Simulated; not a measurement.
Trial structure of Al6Fe5Co, not yet relaxed:

```
Al Fe Co
1.0
     4.23245    0.00000    0.00000
     0.00000    4.23245    0.00000
     0.00000    0.00000    8.97839
Al Fe Co
6 5 1
Direct
  0.50000 0.00000 0.00000
  0.50000 0.00000 0.33333
  0.50000 0.00000 0.66667
  0.00000 0.50000 0.00000
  0.00000 0.50000 0.33333
  0.00000 0.50000 0.66667
  0.50000 0.50000 0.16667
  0.50000 0.50000 0.83333
  0.00000 0.00000 0.16667
  0.00000 0.00000 0.50000
  0.00000 0.00000 0.83333
  0.50000 0.50000 0.50000
```

Level of theory: DFT PBE, scalar-relativistic, plane waves, PAW. Cutoff 420 eV; k points 4×4×2 on the computed 12-atom cell (Γ-centred); Gaussian smearing, width 0.10 eV; collinear spin from starting moments 0.0 0.0 0.0 0.0 0.0 0.0 4.0 4.0 4.0 4.0 4.0 3.0 μB.

Energies over the elements count from the elements' standard structures at the same level, with no fitted energy shifts.

Question: How far from equilibrium is it?

Answer: The pressure is -16.8 GPa (the mean over three directions, positive in compression), the largest force is 0.19 eV/Å, and the energy is −0.27 eV/atom against the elements. The shortest distance is 2.59 Å.

Question: Is it a good guess?

Answer: A fair one: relaxing gains under 0.1 eV/atom (the start's value is from the coarse mesh, so the gain is rough) in 9 ionic steps and ends at −0.37 eV/atom on the finer mesh. The symmetry stays P4/mmm (No. 123). The volume per atom shrinks by 11.8 %, from 13.4 to 11.8 Å³. The shortest distance goes from 2.59 Å (Al–Co and Al–Fe) to 2.48 Å (Al–Co and Al–Fe). Conventional cell: a = 4.061 Å, c = 8.601 Å. Al on a site of symmetry mmm is surrounded by 8 Fe at 2.48–2.49 Å and 6 Al at 2.87–2.88 Å; Fe on a site of symmetry 4mm is surrounded by 8 Al at 2.48–2.50 Å, 5 Fe at 2.85–2.87 Å and 1 Co at 2.87 Å; Co is surrounded by 8 Al at 2.48 Å and 6 Fe at 2.87 Å; 3 more sites not described.

The last run used collinear spin, a 10×10×6 mesh (in the run's order of axes) for its 12-atom cell and Gaussian smearing of 0.10 eV. The magnetic state reached may not be the lowest. The relaxation can't lower the symmetry of the start, and the grade says only how near the guess is to its own end. Symmetry constrained the relaxation, so the result can be a saddle point.

Wall-clock times with 12 atoms in the input, where recorded: PBE single point, 34 s; PBE cell relaxation (2 runs), 1.9 to 6.7 min each. They ran on 4 threads of Intel Xeon at 2.5 GHz (Skylake/Cascade Lake). Launch command: `dft run input.yaml --threads 4 --pin off --max-ram 8192MiB --backend cpu --events-out ev --progress --plain --runs-dir out`. This isn't a like-for-like benchmark. The hosts were shared with other jobs. The program was a development build.
